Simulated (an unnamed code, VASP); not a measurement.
# Two plane-wave programs on F

Contents of INCAR:

```
ALGO = Normal ; EDIFF = 1E-7
EDIFFG = -0.04 ; ENCUT = 600
GGA = PE ; IBRION = 2
ISIF = 3 ; ISMEAR = 0
LASPH = True ; LCHARG = False
LREAL = False ; LWAVE = False
NELM = 100 ; NSW = 90
PREC = Accurate ; SIGMA = 0.1
```

Contents of KPOINTS:

```
k-points
0
Gamma
  10 10 10
```

The input POSCAR:

```
F
1.0
   -1.0735545700      1.0735545700      2.5889177900
    1.0735545700     -1.0735545700      2.5889177900
    1.0735545700      1.0735545700     -2.5889177900
F
6
Direct
    0.7872112300      0.7872112300      0.0000000000
    0.5372112300      0.0372112300      0.5000000000
    0.9627887700      0.4627887700      0.5000000000
    0.2127887700      0.2127887700      0.0000000000
    0.0000000000      0.0000000000      0.0000000000
    0.7500000000      0.2500000000      0.5000000000
```

Input for the unnamed code:

```yaml
crystal:
  lattice:
    - [-1.07355457, 1.07355457, 2.58891779]
    - [1.07355457, -1.07355457, 2.58891779]
    - [1.07355457, 1.07355457, -2.58891779]
  atoms:
    - { symbol: F, position: [0.78721123, 0.78721123, 0.0] }
    - { symbol: F, position: [0.53721123, 0.03721123, 0.5] }
    - { symbol: F, position: [0.96278877, 0.46278877, 0.5] }
    - { symbol: F, position: [0.21278877, 0.21278877, 0.0] }
    - { symbol: F, position: [0.0, 0.0, 0.0] }
    - { symbol: F, position: [0.75, 0.25, 0.5] }
basis:
  ecutwfc: 420
kpoints:
  mp_grid: { grid: [10, 10, 10] }
hamiltonian:
  xc: pbe
scf:
  occupations: { method: gaussian, width: 0.1 }
  lower_state_search: "off"
output:
  forces: true
  stress: true
  eigenvalues: true
relax:
  adjacent_minimum: "off"
  f_tol: 0.04
  max_steps: 70
  cell: { stress_tol: 0.4 }
```

Alike in both runs: task relaxation of cell and atoms; functional PBE; k mesh 10 × 10 × 10; occupations gaussian, width 0.1 eV; no spin polarisation.

```csv
,VASP,unnamed code
version,VASP 6.6.1,unnamed code
potentials or method,"VASP PAW PBE potentials, release 64 (F)","scalar-relativistic, plane waves, PAW"
plane-wave cutoff (eV),600,420
valence electrons in the cell,42,42
```

The unnamed code gave:

```
gap on the k mesh at the Fermi level, each at its own relaxed structure (eV) : none
relaxed volume (Å³/atom)                                                     : 14.35
relaxed cell length with the largest relative difference (Å)                 : 6.957
energy change over the relaxation (meV/atom)                                 : -38986
```

Problem. What did VASP give for the same quantities?

Solution. gap on the k mesh at the Fermi level, each at its own relaxed structure (eV): none; relaxed volume (Å³/atom): 5.49; relaxed cell length with the largest relative difference (Å): 4.089; energy change over the relaxation (meV/atom): -36441.

A gap of «none» marks a metal or a gap that the smearing closes. One of these differences is far larger than is usual between the two programs; its cause wasn't traced.

Caveats: the k mesh is coarse (spacing up to 0.41 Å⁻¹), so the values aren't converged; the standard files for N, O and F lose accuracy on very short bonds; the volume moved by over 15 % (VASP).

Run times:

- unnamed code: 15 min of wall time on 1 thread of an Arm Neoverse N1, started by `dft run input.yaml --threads 1 --pin off --max-ram 2560MiB --backend cpu --events-out ev --progress --plain --runs-dir out`.

Each run was timed once on a host shared with other jobs, which can slow it. The unnamed code's time covers its whole relaxation, of 63 steps. The unnamed code was a development build. These times show the scale of the cost.
